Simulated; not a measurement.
Computed with DFT PBE, scalar-relativistic, plane waves, PAW. Plane waves to 420 eV, a 10×10×6 mesh through Γ for the 8-atom cell and 0.02 eV Gaussian smearing; no spin polarisation.

Formation energies are uncorrected and refer to the elements' standard structures at the same level (F₂ as a molecule).

Question: Propose a candidate for a monoclinic semiconductor made of F and W, with a gap near 0.5 eV, a formation energy near −2.08 eV/atom and about 14 Å³ per atom, in a cell of 8 atoms.

Answer: WF3, space group C2/m (No. 12). W has 6 F at 2.07 Å and 3 W at 2.66 Å; F on a site of symmetry m has 2 W at 2.07 Å; around F on a site of symmetry 1 lie 2 W at 2.07 Å.

```
W F
1.0
     2.30558   -3.99330    0.00000
     2.30558    3.99330    0.00000
    -1.54618    0.00000    6.09369
W F
2 6
Direct
  0.16665 0.83335 0.00000
  0.83335 0.16665 0.00000
  0.75294 0.75294 0.77326
  0.24706 0.24706 0.22674
  0.57613 0.90519 0.22691
  0.09481 0.42387 0.77309
  0.42387 0.09481 0.77309
  0.90519 0.57613 0.22691
```

The volume per atom is 14.0 Å³. The density is 7.1 g/cm³, the formation energy is −2.084 eV/atom and the gap on the 10×10×6 mesh of the 8-atom cell is 0.52 eV.

It was reached by relaxing an invented guess, and it needn't be the stable form of this composition. The answer needn't be unique; the calculation gave this one.

Weakly bound directions are ill-defined at this level, which has no dispersion term. These runs have no spin–orbit coupling, which can matter for W. Kohn–Sham gaps at this level usually fall short of measured ones. A later test with randomly moved atoms came back to the same energy, though modes that don't fit the test's cell weren't probed.

Timing: 3 of the runs behind this (PBE cell relaxation; inputs of 8 atoms) took 57 s to 7.7 min of wall time each, on one thread of Intel Xeon 6975P-C (Granite Rapids). Launch command: `dft run input.yaml --threads 1 --pin off --max-ram 2560MiB --backend cpu --events-out ev --progress --plain --runs-dir out`. The hosts were shared, so the times are rough. The program was a development build.
